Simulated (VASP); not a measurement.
# Pb: convergence, band structure

Pb, Im-3m (no. 229), 1 atom in the cell. RPBE; PAW potentials Pb_d (PBE set). VASP 6.6.1.

Wanted: band energies at the path's corners within 0.1 eV.

What the run is for: bands; Route: KPOINTS_OPT.

Caution: the series after EDIFF ran at its loose choice, so their scatter is partly unfinished convergence.

Band energies at the path's corners: the two highest filled and two next bands alone, counted from the Fermi level of the mesh, whose own shifts they hold.

POSCAR:
```
Pb
1.0
   -1.9796595667      1.9796595667      1.9796595667
    1.9796595667     -1.9796595667      1.9796595667
    1.9796595667      1.9796595667     -1.9796595667
Pb
1
Direct
    0.0000000000      0.0000000000      0.0000000000
```

The series start from Plane-wave cutoff (eV): 280; Smearing width (eV): 0.1; k-point mesh: 11 × 11 × 11; Electronic threshold (eV): 1e-6; Precision mode (PREC): Accurate; Bands in all (NBANDS): 21. Each series keeps the choices made before it, and each single choice may use up half of a tolerance.

## Plane-wave cutoff (eV)

| Plane-wave cutoff (eV) | Band energies at the path's corners, largest deviation (eV) | Time (s) |
|---|---|---|
| 190 | 0.04 | 6.5 |
| 240 | 0.01 | 14 |
| 280 | 0.01 | 18 |
| 310 | 0.01 | 18 |
| 380 | 0.00 | 21 |
| 480 (reference) | 0.00 | 40 |

Chosen: 190, the loosest value from which every tighter one stays within half of the tolerance.

## Smearing width (eV)

| Smearing width (eV) | Band energies at the path's corners, largest deviation (eV) | Time (s) |
|---|---|---|
| 0.4 | 0.01 | 6.5 |
| 0.3 | 0.01 | 6.5 |
| 0.2 | 0.02 | 6.4 |
| 0.15 | 0.02 | 6.5 |
| 0.1 | 0.01 | 6.5 |
| 0.05 (reference) | 0.00 | 6.4 |

Chosen: 0.4.

These runs use the 11 × 11 × 11 mesh, and narrower widths need denser meshes.

## k-point mesh

| k-point mesh | Band energies at the path's corners, largest deviation (eV) | Time (s) |
|---|---|---|
| 4 × 4 × 4 | 0.26 | 4.0 |
| 5 × 5 × 5 | 0.15 | 4.3 |
| 7 × 7 × 7 | 0.11 | 4.8 |
| 9 × 9 × 9 | 0.03 | 5.9 |
| 11 × 11 × 11 | 0.06 | 6.5 |
| 13 × 13 × 13 | 0.02 | 8.3 |
| 15 × 15 × 15 | 0.02 | 9.7 |
| 18 × 18 × 18 | 0.00 | 14 |
| 22 × 22 × 22 (reference) | 0.00 | 21 |

Chosen: 13 × 13 × 13.

## Electronic threshold (eV)

| Electronic threshold (eV) | Band energies at the path's corners, largest deviation (eV) | Time (s) |
|---|---|---|
| 0.001 | 0.00 | 6.6 |
| 0.0001 | 0.00 | 7.3 |
| 1e-5 | 0.00 | 7.6 |
| 1e-6 | 0.00 | 8.3 |
| 1e-7 (reference) | 0.00 | 9.7 |

Chosen: 0.001.

## Precision mode (PREC)

| Precision mode (PREC) | Band energies at the path's corners, largest deviation (eV) | Time (s) |
|---|---|---|
| SingleN | 0.01 | 4.6 |
| Normal | 0.00 | 5.0 |
| Accurate (reference) | 0.00 | 6.6 |

Chosen: SingleN.

## Bands in all (NBANDS)

| Bands in all (NBANDS) | Band energies at the path's corners, largest deviation (eV) | Time (s) |
|---|---|---|
| 12 | 0.00 | 3.1 |
| 13 | 0.00 | 3.6 |
| 14 | 0.00 | 3.7 |
| 16 | 0.00 | 4.1 |
| 21 | 0.00 | 4.6 |
| 31 (reference) | 0.00 | 6.7 |

Chosen: 12.

## All choices together

| Input | Band energies at the path's corners, largest deviation (eV) | Time (s) |
|---|---|---|
| the program's defaults (naive) | 0.18 | 2.9 |
| chosen settings | 0.05 | 3.1 |
| reference settings throughout | 0.00 | 241 |

The tolerance is met.

## The input

INCAR:
```
ALGO = Normal ; EDIFF = 0.001
ENCUT = 190 ; GGA = RP
GGA_COMPAT = False ; ISMEAR = 2
LASPH = True ; LCHARG = False
LREAL = False ; LWAVE = False
NBANDS = 12 ; NELM = 120
PREC = SingleN ; SIGMA = 0.4
```

KPOINTS:
```
Automatic mesh
0
Gamma
  13 13 13
  0 0 0
```

KPOINTS_OPT:
```
path GHNGPH,PN
12
line-mode
reciprocal
 0.0000000000  0.0000000000  0.0000000000  G
 0.5000000000 -0.5000000000  0.5000000000  H

 0.5000000000 -0.5000000000  0.5000000000  H
 0.0000000000  0.0000000000  0.5000000000  N

 0.0000000000  0.0000000000  0.5000000000  N
 0.0000000000  0.0000000000  0.0000000000  G

 0.0000000000  0.0000000000  0.0000000000  G
 0.2500000000  0.2500000000  0.2500000000  P

 0.2500000000  0.2500000000  0.2500000000  P
 0.5000000000 -0.5000000000  0.5000000000  H

 0.2500000000  0.2500000000  0.2500000000  P
 0.0000000000  0.0000000000  0.5000000000  N
```

Commands:
```
cat potpaw_PBE.64/Pb_d/POTCAR > POTCAR
mpirun -np 1 vasp_std > vasp.out
```

Limits: Spin-orbit coupling is off, though it shifts bands of the heavy elements by a tenth of an eV or more.

The chosen input took VASP 6.6.1 3.1 s on 1 core (Intel Xeon Platinum 8259CL @ 2.50GHz (Skylake/Cascade Lake)), a shared host.
